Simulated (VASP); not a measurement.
# CNH₃: screened Coulomb integrals of an active space by constrained RPA, by functional

CNH₃, molecule in box, 5 atoms in the cell.

| Functional | Screened Coulomb integral, mean over all pairs of target states (eV) | Bare Coulomb integral, mean over all pairs (eV) | Screened exchange between different states, mean (eV) | Bare exchange between different states, mean (eV) | Time (s) |
|---|---|---|---|---|---|
| PBE | 8.91 | 11.64 | 0.43 | 0.52 | 96 |
| LDA | 8.91 | 11.66 | 0.43 | 0.52 | 96 |
| r2SCAN | 9.14 | 11.71 | 0.44 | 0.52 | 296 |
| PBE0 | 8.90 | 11.12 | 0.40 | 0.47 | 260 |

## Input of the first row

INCAR.step1:
```
SYSTEM = H3CN
ENCUT    = 420            ! plane-wave cutoff, eV
PREC     = Accurate       ! precision mode
ISMEAR   = -1             ! smearing method
SIGMA    = 0.02           ! smearing width, eV
LASPH    = .TRUE.         ! aspherical terms in the spheres
EDIFF    = 1E-7           ! SCF threshold, eV
GGA      = PE             ! functional
ALGO     = Normal         ! electronic algorithm
NELM     = 150            ! most SCF steps
LWAVE    = .TRUE.         ! write WAVECAR
LCHARG   = .FALSE.        ! write CHGCAR
```

INCAR.step2, as INCAR.step1 but for:
```
- NELM = 150
+ NELM = 40
+ NELMIN = 12
+ NBANDS = 371
+ LOPTICS = .TRUE.
```

INCAR.step3:
```
SYSTEM = H3CN
ENCUT    = 420            ! plane-wave cutoff, eV
PREC     = Accurate       ! precision mode
ISMEAR   = -1             ! smearing method
SIGMA    = 0.02           ! smearing width, eV
LASPH    = .TRUE.         ! aspherical terms in the spheres
GGA      = PE             ! functional
ALGO     = CRPA           ! electronic algorithm
NBANDS   = 376            ! bands
ENCUTGW  = 80             ! cutoff of the response function
PRECFOCK = Fast         
LOCALIZED_BASIS= BLOCH        
LWAVE    = .FALSE.        ! write WAVECAR
LCHARG   = .FALSE.        ! write CHGCAR
NCRPA_BANDS= 6 7          
NTARGET_STATES= 6 7           
```

KPOINTS:
```
k-points
0
Gamma
  1 1 1
```

POSCAR:
```
H3CN
1.0
   10.7100000000      0.0000000000      0.0000000000
    0.0000000000     11.8500000000      0.0000000000
    0.0000000000      0.0000000000      9.5700000000
C N H
1 1 3
Direct
    0.5183286600      0.4617763700      0.4978683400
    0.5799906600      0.5496075900      0.4702925800
    0.4200093400      0.4605865000      0.5297074200
    0.5645191400      0.3798860800      0.4901149400
    0.5261624700      0.6201139200      0.4815047000
```

Commands (each step's output is kept before the next begins):
```
cat potpaw_PBE.64/C_GW/POTCAR potpaw_PBE.64/N_GW/POTCAR potpaw_PBE.64/H_GW/POTCAR > POTCAR
cp INCAR.step1 INCAR
mpirun -np 8 vasp_std > vasp.out
cp INCAR.step2 INCAR
mpirun -np 8 vasp_std > vasp.out
cp INCAR.step3 INCAR
mpirun -np 8 vasp_std > vasp.out
```

Changes of the last row against the first:
```
(all steps)
+ LHFCALC = True
+ AEXX = 0.25
```

VASP 6.6.1 took 96 s on 8 cores (Intel Xeon Platinum 8488C (Sapphire Rapids)), a shared host.
